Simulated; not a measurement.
All numbers below come from DFT PBE, scalar-relativistic, plane waves, PAW. Cutoff 420 eV, Γ-centred meshes of about 0.25 Å⁻¹ or finer for metals and 0.3 Å⁻¹ for insulators (2π included), Gaussian smearing. No spin polarisation.

Temperature and zero-point effects are left out.

Two forms of HfZr4Ge3 were relaxed alike.

A.

Space group P-6c2 (No. 188). a = 8.072 Å, b = 8.072 Å, c = 5.622 Å, α = 90.00°, β = 90.00°, γ = 120.00°
```tsv
atom	site	symmetry	x	y	z
Zr	6k	m..	0.6666	0.5867	0.2500
Zr	2c	3.2	0.3333	0.6667	0.0000
Hf	2a	3.2	0.0000	0.0000	0.0000
Ge	6k	m..	0.0553	0.7232	0.2500
```

B.

Space group P6_322 (No. 182). a = 8.072 Å, b = 8.072 Å, c = 5.623 Å, α = 90.00°, β = 90.00°, γ = 120.00°
| atom | site | symmetry | x | y | z |
| --- | --- | --- | --- | --- | --- |
| Zr | 6g | .2. | 0.7467 | 0.7467 | 0.0000 |
| Zr | 2d | 3.2 | 0.6667 | 0.3333 | 0.2500 |
| Hf | 2c | 3.2 | 0.6667 | 0.3333 | 0.7500 |
| Ge | 6g | .2. | 0.0000 | 0.6107 | 0.0000 |

Question: Which placement of the atoms is lower in energy, and by how much?

Answer: They are level within the accuracy (under 1 meV/atom apart). The two share one framework of sites and differ in which element sits where. A has space group P-6c2 (No. 188), 19.8 Å³/atom and no gap on its mesh; B has space group P6_322 (No. 182), 19.8 Å³/atom and no gap. Counting Ge atoms around Hf and Zr (those within 1.25 times the shortest such distance or 1.15 times the sum of covalent radii; a slash parts the counts of unlike sites), A and B both have Hf 6, Zr 5/6. In A, Zr on a site of symmetry m has 5 Ge at 2.76–3.02 Å, 8 Zr at 3.37–3.54 Å and 2 Hf at 3.37 Å; around Hf lie 2 Hf at 2.81 Å, 6 Ge at 2.86 Å and 6 Zr at 3.37 Å; Ge has 7 Zr at 2.76–3.02 Å, 2 Hf at 2.86 Å and 2 Ge at 3.33 Å; 1 more site not described. In B, around Zr on a site of symmetry 2 lie 5 Ge at 2.76–3.02 Å, 2 Hf at 3.37 Å and 8 Zr at 3.37–3.54 Å; Hf is surrounded by 2 Zr at 2.81 Å, 6 Ge at 2.86 Å and 6 Zr at 3.37 Å; around Ge lie 7 Zr at 2.76–3.02 Å, 2 Hf at 2.86 Å and 2 Ge at 3.33 Å; 1 more site not described. Both come from trial cells of a structure search.

The k mesh leaves some 4 meV/atom of noise in the energy of each metallic cell. Spin–orbit coupling, which can matter for Hf, is left out. With atoms moved at random, B came back. A had no clear such test and can be a saddle point.

Timing: of two of the runs behind this (PBE cell relaxation; inputs of 16 atoms), the shorter took 9.1 min of wall time and the longer 10 min, on one thread of Intel Xeon Platinum 8488C (Sapphire Rapids). Launch command: `dft run input.yaml --threads 1 --pin off --max-ram 2560MiB --backend cpu --events-out ev --progress --plain --runs-dir out`. The hosts were shared, and the program was a development build.
